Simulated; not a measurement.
All numbers below come from an electronic-structure code, DFT PBE, scalar-relativistic, plane waves, PAW. Each cell gets a short relaxation within its symmetry: 420 eV, a coarse mesh through Γ, smearing of 0.15 eV, at most 16 steps to 0.08 eV/Å and 0.8 GPa. Magnetic atoms start with parallel moments. Energies are free energies per atom, good to about 0.1 eV/atom between metallic cells, end volumes are rough, and groups of ends are read at 0.1 Å.

Two trial cells of MoBr3, not yet relaxed:

A.

```
CELL_PARAMETERS angstrom
6.62353 0.00000 0.00000
-3.31177 5.73615 0.00000
0.00000 0.00000 7.05224
ATOMIC_POSITIONS crystal
Mo 0.33333 0.66667 0.25000
Mo 0.66667 0.33333 0.75000
Br 0.04715 0.36314 0.25000
Br 0.68401 0.04715 0.75000
Br 0.63686 0.68401 0.25000
Br 0.95285 0.63686 0.75000
Br 0.31599 0.95285 0.25000
Br 0.36314 0.31599 0.75000
```

B.

```
CELL_PARAMETERS angstrom
-3.05820 3.05820 4.30929
3.05820 -3.05820 4.30929
3.05820 3.05820 -4.30929
ATOMIC_POSITIONS crystal
Mo 0.00000 0.00000 0.00000
Br 0.50000 0.50000 0.00000
Br 0.25000 0.75000 0.50000
Br 0.75000 0.25000 0.50000
```

**Question.** Compare their energies before and after the relaxation.

**Answer.** As given, B is lower by 0.66 eV/atom. Relaxed, A is lower by 0.76 eV/atom, so the order turns round. A goes from P6_3/m at 33.5 Å³/atom to P6_3/m at 42.9 Å³/atom and gains 1.97 eV/atom. B goes from I4/mmm at 40.3 Å³/atom to Fm-3m at 23.3 Å³/atom and gains 0.55 eV/atom. The closest pair in A goes from Mo–Br at 1.96 Å to Mo–Br at 2.40 Å. The closest pair in B goes from Mo–Br and Br–Br at 3.74 Å to Mo–Br and Br–Br at 3.12 Å. At the end: counting Br atoms around Mo (those within 1.25 times the shortest such distance or 1.15 times the sum of covalent radii; a plus sign parts nearer from farther groups), A has Mo 3 and B has Mo 8+6. The lowest end among all the guesses of this search lies 0.46 eV/atom under the better of the two.

No dispersion correction is applied, so the spacing and binding between layers, chains or molecules are poorly described (P6_3/m), and this can change margins and order among such cells. Other magnetic orders may lie lower.

Of two of the runs behind this (PBE cell relaxation; inputs of 4 to 8 atoms), the shorter took 8.8 s of wall time and the longer 14 s, on one thread of AMD EPYC 9R45 (Zen 5). Launch command: `dft run input.yaml --threads 1 --pin off --max-ram 2560MiB --backend cpu --events-out ev --progress --plain --runs-dir out`. The hosts were shared with other jobs. The program was a development build.
